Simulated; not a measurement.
# Relativity in PtS

```xyz
2
Lattice="0.0000 2.7074 2.7074 2.7074 0.0000 2.7074 2.7074 2.7074 0.0000" Properties=species:S:1:pos:R:3 pbc="T T T"
Pt    0.0000    0.0000    0.0000
S     1.3537    1.3537    1.3537
```

Atom numbers follow the list: Pt1, S2.

Conventional cell: a = 5.415 Å, b = 5.415 Å, c = 5.415 Å, α = 90.00°, β = 90.00°, γ = 90.00°. Pt (atom 1) has 4 S at 2.34 Å as nearest neighbours. Around S (atom 2) lie 4 Pt at 2.34 Å.

The structure comes from a relaxation in the same program, started in the zincblende type, and has space group F-43m. Whether it is a known phase or the ground state wasn't checked.

One fixed cell is solved with PBE by PAW (frozen-core files) under different relativistic treatments. Pressure is positive in compression.

The runs use a Γ-centred 12×12×12 k mesh, Fermi–Dirac smearing of 0.03 eV, cutoff 420 eV, no spin polarisation.

**Question.** Order the settings by the pressure that they give at this fixed cell, lowest first.
A. with spin–orbit coupling
B. scalar-relativistic

**Answer.** B (0.02 GPa), A (0.18 GPa).

| setting | P (GPa) | lowest level at Γ above −25 eV, from the valence-band top or, without a gap, the Fermi level (eV) |
| --- | --- | --- |
| scalar-relativistic | 0.02 | -15.12 |
| with spin–orbit coupling | 0.18 | -15.16 |

Run times: of two timed runs behind this (inputs of 2 atoms), the shorter took 23 s of wall time and the longer 32 s, on one thread (processor not recorded). The program was a development build.
